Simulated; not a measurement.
A relaxation computed with an electronic-structure code, from input to last step.

```yaml
crystal:
  lattice:
    - [4.5548370127, -2.6466274966, 0.0]
    - [4.5548370127, 2.6466274966, 0.0]
    - [-3.1928473209, 0.0, 4.9199248569]
  atoms:
    - { symbol: W, position: [0.1641, 0.6461, 0.9534] }
    - { symbol: W, position: [0.3539, 0.8359, 0.5466] }
    - { symbol: W, position: [0.8359, 0.3539, 0.0466] }
    - { symbol: W, position: [0.6461, 0.1641, 0.4534] }
    - { symbol: C, position: [0.938, 0.748, 0.238] }
    - { symbol: C, position: [0.252, 0.062, 0.262] }
    - { symbol: C, position: [0.062, 0.252, 0.762] }
    - { symbol: C, position: [0.748, 0.938, 0.738] }
    - { symbol: C, position: [0.433, 0.567, 0.75] }
    - { symbol: C, position: [0.567, 0.433, 0.25] }
basis:
  ecutwfc: 420
kpoints:
  mp_grid: { grid: [4, 4, 4] }
hamiltonian:
  xc: pbe
scf:
  occupations: { method: gaussian, width: 0.1 }
  lower_state_search: "off"
output:
  forces: true
  stress: true
  eigenvalues: true
relax:
  adjacent_minimum: "off"
  f_tol: 0.04
  max_steps: 70
  cell: { stress_tol: 0.4 }
```

```bash
dft run input.yaml --threads 1 --pin off --max-ram 2560MiB --backend cpu --events-out ev --progress --plain --runs-dir out
```

Computed with DFT PBE, scalar-relativistic, plane waves, PAW.

Of 9 frames 9 are shown, positions in Å and forces in eV/Å; the SCF threshold varies from step to step. Steps run on the plane waves of an earlier cell, with a Pulay correction in the pressure. The basis is chosen afresh for the last frame, the zero of the energies, and at times for earlier ones too; energy and pressure step there, also at an unchanged geometry. The mark taken_back stands on steps that the optimiser undid.

```xyz
10
Lattice="4.5548 -2.6466 0.0000 4.5548 2.6466 0.0000 -3.1928 0.0000 4.9199" Properties=species:S:1:pos:R:3:forces:R:3 pbc="T T T" step=1 free_energy_over_end_meV_per_atom=68.04 pressure_GPa=-1.72
W     0.6463    1.2757    4.6907   -0.4778    0.7399    0.2409
W     3.6741    1.2757    2.6892    0.4778    0.7399   -0.2409
W     5.2706   -1.2757    0.2293    0.4778   -0.7399   -0.2409
W     2.2427   -1.2757    2.2307   -0.4778   -0.7399    0.2409
C     6.9196   -0.5029    1.1709   -0.2353    0.6421    0.3772
C     0.5937   -0.5029    1.2890    0.2353    0.6421   -0.3772
C    -1.0027    0.5029    3.7490    0.2353   -0.6421   -0.3772
C     5.3231    0.5029    3.6309   -0.2353   -0.6421    0.3772
C     2.1602    0.3546    3.6899    0.0000   -0.4200    0.0000
C     3.7566   -0.3546    1.2300    0.0000    0.4200    0.0000
10
Lattice="4.4326 -2.6206 0.0462 4.4326 2.6206 0.0462 -3.0573 0.0000 5.0194" Properties=species:S:1:pos:R:3:forces:R:3 pbc="T T T" step=2 free_energy_over_end_meV_per_atom=43.54 pressure_GPa=1.50
W     0.6553    1.2854    4.8663   -0.0303    0.4258    0.1050
W     3.6239    1.2854    2.7552    0.0303    0.4258   -0.1050
W     5.1525   -1.2854    0.2455    0.0303   -0.4258   -0.1050
W     2.1839   -1.2854    2.3566   -0.0303   -0.4258    0.1050
C     6.7082   -0.4612    1.3114   -0.1093    0.0345    0.0946
C     0.6283   -0.4612    1.2906    0.1093    0.0345   -0.0946
C    -0.9003    0.4612    3.8003    0.1093   -0.0345   -0.0946
C     5.1796    0.4612    3.8211   -0.1093   -0.0345    0.0946
C     2.1396    0.3413    3.8107    0.0000   -0.2147    0.0000
C     3.6682   -0.3413    1.3010    0.0000    0.2147    0.0000
10
Lattice="4.4112 -2.6459 0.1152 4.4112 2.6459 0.1152 -2.9677 0.0000 4.9710" Properties=species:S:1:pos:R:3:forces:R:3 pbc="T T T" step=3 free_energy_over_end_meV_per_atom=38.77 pressure_GPa=0.06
W     0.7326    1.3184    4.8761    0.2520    0.4539    0.0278
W     3.6382    1.3184    2.8108   -0.2520    0.4539   -0.0278
W     5.1220   -1.3184    0.3253   -0.2520   -0.4539   -0.0278
W     2.2165   -1.3184    2.3906    0.2520   -0.4539    0.0278
C     6.6615   -0.4975    1.4850   -0.3295   -0.2281   -0.2700
C     0.6770   -0.4975    1.2309    0.3295   -0.2281    0.2700
C    -0.8069    0.4975    3.7164    0.3295    0.2281    0.2700
C     5.1777    0.4975    3.9705   -0.3295    0.2281   -0.2700
C     2.1854    0.3133    3.8434    0.0000   -0.0817    0.0000
C     3.6692   -0.3133    1.3579    0.0000    0.0817    0.0000
10
Lattice="4.3755 -2.6956 0.2237 4.3755 2.6956 0.2237 -2.8255 0.0000 4.8713" Properties=species:S:1:pos:R:3:forces:R:3 pbc="T T T" step=4 free_energy_over_end_meV_per_atom=23.66 pressure_GPa=-2.73
W     0.8819    1.4078    4.8731    0.4420    0.1108   -0.0772
W     3.6309    1.4078    2.8813   -0.4420    0.1108    0.0772
W     5.0437   -1.4078    0.4457   -0.4420   -0.1108    0.0772
W     2.2946   -1.4078    2.4374    0.4420   -0.1108   -0.0772
C     6.5554   -0.5809    1.7368   -0.3975   -0.2543   -0.4476
C     0.7829   -0.5809    1.1463    0.3975   -0.2543    0.4476
C    -0.6299    0.5809    3.5820    0.3975    0.2543    0.4476
C     5.1427    0.5809    4.1724   -0.3975    0.2543   -0.4476
C     2.2564    0.2544    3.8772    0.0000    0.0853    0.0000
C     3.6691   -0.2544    1.4416    0.0000   -0.0853    0.0000
10
Lattice="4.3143 -2.7811 0.3510 4.3143 2.7811 0.3510 -2.6451 0.0000 4.6692" Properties=species:S:1:pos:R:3:forces:R:3 pbc="T T T" step=5 free_energy_over_end_meV_per_atom=68.06 pressure_GPa=-4.49 taken_back
W     1.0823    1.5469    4.7904   -0.9079   -1.8228   -0.6667
W     3.5787    1.5469    2.9154    0.9079   -1.8228    0.6667
W     4.9012   -1.5469    0.5808    0.9079    1.8228    0.6667
W     2.4049   -1.5469    2.4558   -0.9079    1.8228   -0.6667
C     6.3768   -0.6889    1.9844   -0.0948    0.0346   -0.7130
C     0.9293   -0.6889    1.0522    0.0948    0.0346    0.7130
C    -0.3932    0.6889    3.3869    0.0948   -0.0346    0.7130
C     5.0542    0.6889    4.3190   -0.0948   -0.0346   -0.7130
C     2.3305    0.1656    3.8529    0.0000    0.7473    0.0000
C     3.6531   -0.1656    1.5183    0.0000   -0.7473    0.0000
10
Lattice="4.2893 -2.7322 0.1974 4.2893 2.7322 0.1974 -2.7935 0.0000 4.8510" Properties=species:S:1:pos:R:3:forces:R:3 pbc="T T T" step=6 free_energy_over_end_meV_per_atom=3.54 pressure_GPa=-0.26
W     0.9325    1.4278    4.8295   -0.2298   -0.0662   -0.0037
W     3.4557    1.4278    2.8418    0.2298   -0.0662    0.0037
W     4.8525   -1.4278    0.4163    0.2298    0.0662    0.0037
W     2.3293   -1.4278    2.4040   -0.2298    0.0662   -0.0037
C     6.3546   -0.5571    1.6333    0.0005   -0.0365    0.0765
C     0.8272   -0.5571    1.1869   -0.0005   -0.0365   -0.0765
C    -0.5696    0.5571    3.6125   -0.0005    0.0365   -0.0765
C     4.9578    0.5571    4.0588    0.0005    0.0365    0.0765
C     2.1941    0.1895    3.8356    0.0000    0.1787    0.0000
C     3.5909   -0.1895    1.4101    0.0000   -0.1787    0.0000
10
Lattice="4.2564 -2.7545 0.2003 4.2564 2.7545 0.2003 -2.7673 0.0000 4.8379" Properties=species:S:1:pos:R:3:forces:R:3 pbc="T T T" step=7 free_energy_over_end_meV_per_atom=0.98 pressure_GPa=-0.17
W     0.9194    1.4399    4.8183   -0.0594   -0.0129   -0.0572
W     3.4424    1.4399    2.8392    0.0594   -0.0129    0.0572
W     4.8260   -1.4399    0.4202    0.0594    0.0129    0.0572
W     2.3031   -1.4399    2.3993   -0.0594    0.0129   -0.0572
C     6.3041   -0.5674    1.6550   -0.0597    0.0019   -0.0180
C     0.8250   -0.5674    1.1645    0.0597    0.0019    0.0180
C    -0.5587    0.5674    3.5835    0.0597   -0.0019    0.0180
C     4.9205    0.5674    4.0739   -0.0597   -0.0019   -0.0180
C     2.1809    0.1967    3.8287    0.0000    0.0548    0.0000
C     3.5645   -0.1967    1.4098    0.0000   -0.0548    0.0000
10
Lattice="4.2492 -2.7536 0.1944 4.2492 2.7536 0.1944 -2.7686 0.0000 4.8482" Properties=species:S:1:pos:R:3:forces:R:3 pbc="T T T" step=8 free_energy_over_end_meV_per_atom=0.74 pressure_GPa=0.02
W     0.9091    1.4390    4.8234   -0.0147   -0.0017   -0.0377
W     3.4363    1.4390    2.8377    0.0147   -0.0017    0.0377
W     4.8207   -1.4390    0.4136    0.0147    0.0017    0.0377
W     2.2934   -1.4390    2.3993   -0.0147    0.0017   -0.0377
C     6.2891   -0.5656    1.6482   -0.0354   -0.0058   -0.0271
C     0.8250   -0.5656    1.1646    0.0354   -0.0058    0.0271
C    -0.5593    0.5656    3.5887    0.0354    0.0058    0.0271
C     4.9048    0.5656    4.0724   -0.0354    0.0058   -0.0271
C     2.1727    0.2007    3.8306    0.0000    0.0135    0.0000
C     3.5570   -0.2007    1.4064    0.0000   -0.0135    0.0000
10
Lattice="4.2492 -2.7536 0.1944 4.2492 2.7536 0.1944 -2.7686 0.0000 4.8482" Properties=species:S:1:pos:R:3:forces:R:3 pbc="T T T" step=9 free_energy_over_end_meV_per_atom=0.00 pressure_GPa=0.07
W     0.9091    1.4390    4.8234   -0.0145   -0.0022   -0.0378
W     3.4363    1.4390    2.8377    0.0145   -0.0022    0.0378
W     4.8207   -1.4390    0.4136    0.0145    0.0022    0.0378
W     2.2934   -1.4390    2.3993   -0.0145    0.0022   -0.0378
C     6.2891   -0.5656    1.6482   -0.0361   -0.0053   -0.0265
C     0.8250   -0.5656    1.1646    0.0361   -0.0053    0.0265
C    -0.5593    0.5656    3.5887    0.0361    0.0053    0.0265
C     4.9048    0.5656    4.0724   -0.0361    0.0053   -0.0265
C     2.1727    0.2007    3.8306    0.0000    0.0129    0.0000
C     3.5570   -0.2007    1.4064    0.0000   -0.0129    0.0000
```

The start puts this composition into another compound's structure type, which needn't suit it. At the end the space group is C2/c (tolerance 0.05 Å).

The k mesh is coarse. Spin–orbit coupling is left out, which can shift energies with elements as heavy as these.

The PBE cell relaxation behind this (10 atoms in its input) took 2.8 min (wall time) on one thread (processor not recorded). The program was a development build.
